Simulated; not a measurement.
Energy ranking of Cu4Sn3 structures

These are results of DFT PBE, scalar-relativistic, plane waves, PAW, not measurements. All cells share a 420 eV cutoff and Γ-centred k meshes spaced at most about 0.3 Å⁻¹ (about 0.25 or finer for metals, 2π included). No spin polarisation.

The zero of energy is the elements' standard structures at the same level; no fitted shifts are applied. The references include grey tin.

All energies are static (0 K, no zero-point motion). Only the structures computed here compete, so a lower one can exist. For metals, differences of a few meV/atom aren't resolved.

Invented guesses were relaxed alike, and ends that match in structure were merged. ΔE counts from the first row. Coordination counts all near atoms (those within 1.25 times the shortest distance at each site; a plus sign parts nearer from farther groups; a slash parts the counts of unlike sites). The ends were matched against large subsets of the Crystallography Open Database and the Materials Project, so a missing match doesn't prove that a structure is unreported.

| # | reached from | type and space group | atoms | Å³/atom | coordination | ΔE (meV/atom) | gap on mesh (eV) | in databases |
| --- | --- | --- | --- | --- | --- | --- | --- | --- |
| 1 | a cell proposed by chemical analogy | Cmcm (No. 63) | 14 | 18.0 | Cu 10/11, Sn 7/9 | 0 | 0.00 | no match |
| 2 | a cell proposed by chemical analogy | P-62m (No. 189) | 14 | 18.1 | Cu 10/11, Sn 8/6+6 | 3 | 0.00 | no match |
| 3 | a cell proposed by chemical analogy | I-43d (No. 220) | 14 | 18.2 | Cu 9, Sn 8 | 109 | 0.00 | no match |

The first two are tied within the noise. The first: Space group Cmcm (No. 63), orthorhombic, a = 12.864 Å, b = 7.403 Å, c = 5.306 Å. Around Cu on a site of symmetry 2/m lie 4 Cu at 2.65–2.69 Å, 2 Sn at 2.66 Å and 4 Sn at 2.93 Å; Cu on a site of symmetry 2 is surrounded by 4 Cu at 2.65–2.74 Å, 4 Sn at 2.72–2.75 Å and 2 Sn at 2.95 Å; around Cu on a site of symmetry m2m lie 5 Sn at 2.65–2.77 Å and 6 Cu at 2.69–2.74 Å; Sn on a site of symmetry m has 3 Cu at 2.67–2.72 Å and 4 Cu at 2.93–2.95 Å; Sn on a site of symmetry m2m is surrounded by 9 Cu at 2.65–2.77 Å. Its energy over the elements is +0.02 eV/atom. The formation energy is too near zero to say whether this cell lies below the elements. An observed structure of this formula, if there is one, may be missing.

```xyz
14
Lattice="6.4320 -3.7015 0.0000 6.4320 3.7015 0.0000 0.0000 0.0000 5.3064" Properties=species:S:1:pos:R:3 pbc="T T T"
Cu    0.0000    0.0000    0.0000
Cu    0.0000    0.0000    2.6532
Cu    4.4655    0.0000    2.6532
Cu    4.4655    0.0000    0.0000
Cu    6.4320   -1.3662    3.9798
Cu    6.4320    1.3662    1.3266
Cu    8.3984    0.0000    0.0000
Cu    8.3984    0.0000    2.6532
Sn    2.3672    1.1016    3.9798
Sn   10.4967    1.1016    3.9798
Sn    6.4320    1.4010    3.9798
Sn   10.4967   -1.1016    1.3266
Sn    2.3672   -1.1016    1.3266
Sn    6.4320   -1.4010    1.3266
```

The second: Space group P-62m (No. 189), hexagonal, a = 7.443 Å, c = 5.272 Å. Cu on a site of symmetry m is surrounded by 4 Cu at 2.61–2.75 Å, 4 Sn at 2.74–2.76 Å and 2 Sn at 2.94–2.99 Å; around Cu on a site of symmetry -6 lie 5 Sn at 2.64–2.67 Å and 6 Cu at 2.75 Å; Sn on a site of symmetry m2m has 6 Cu at 2.67–2.76 Å, 2 Cu at 2.99 Å and 2 Sn at 3.39 Å; around Sn on a site of symmetry -6 lie 8 Cu at 2.64–2.74 Å; 1 more site not described. Counting all near atoms, the first has Cu 10/11, Sn 7/9 and the second has Cu 10/11, Sn 8/6+6. Cells relaxed within their symmetry can be saddle points.
